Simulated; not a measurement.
Computed with an electronic-structure code, DFT PBE, scalar-relativistic, plane waves, PAW. All cells share a 420 eV cutoff and Γ-centred k meshes spaced at most about 0.3 Å⁻¹ (about 0.25 or finer for metals, 2π included). No spin polarisation.

All energies are static (0 K, no zero-point motion).

Compare these two cells of Rb4CdS3, each relaxed at this level.

A.

Space group Cm (No. 8). a = 9.319 Å, b = 9.053 Å, c = 9.108 Å, α = 90.00°, β = 120.67°, γ = 90.00°
```
atom  site  symmetry       x       y       z
  Rb    4b         1  0.7284  0.7493  0.2086
  Rb    4b         1  0.7337  0.7889  0.7176
  Cd    2a         m  0.3896  0.0000  0.0282
   S    2a         m  0.5485  0.0000  0.3497
   S    2a         m  0.0538  0.5000  0.8868
   S    2a         m  0.5841  0.5000  0.8832
```

B.

Space group Pmm2 (No. 25). a = 4.707 Å, b = 5.046 Å, c = 12.044 Å, α = 90.00°, β = 90.00°, γ = 90.00°
```tsv
atom	site	symmetry	x	y	z
Rb	1a	mm2	0.0000	0.0000	0.3816
Rb	1b	mm2	0.0000	0.5000	0.8375
Rb	1d	mm2	0.5000	0.5000	0.1392
Rb	1c	mm2	0.5000	0.0000	0.6409
Cd	1a	mm2	0.0000	0.0000	0.0609
S	1b	mm2	0.0000	0.5000	0.5434
S	1d	mm2	0.5000	0.5000	0.4778
S	1c	mm2	0.5000	0.0000	0.9186
```

Question: Which form is favoured at zero pressure, and by what margin per atom?

Answer: A is lower, by 255 meV/atom. A has space group Cm (No. 8), 41.3 Å³/atom and a gap of 1.56 eV on its mesh; B has space group Pmm2 (No. 25), 35.8 Å³/atom and no gap. Counting S atoms around Cd and Rb (those within 1.25 times the shortest such distance or 1.15 times the sum of covalent radii; a plus sign parts nearer from farther groups; a slash parts the counts of unlike sites), A has Rb 4/5, Cd 3 and B has Rb 2+1/5/2+4/7, Cd 2. The lower one is the more open, so pressure narrows the difference. Origin: A, invented, then shaken at random and relaxed again; B, invented.

Kohn–Sham gaps at this level usually fall short of measured ones. A magnetic state wasn't ruled out in cells without spin, among them Pmm2. Cells relaxed within their symmetry can be saddle points.
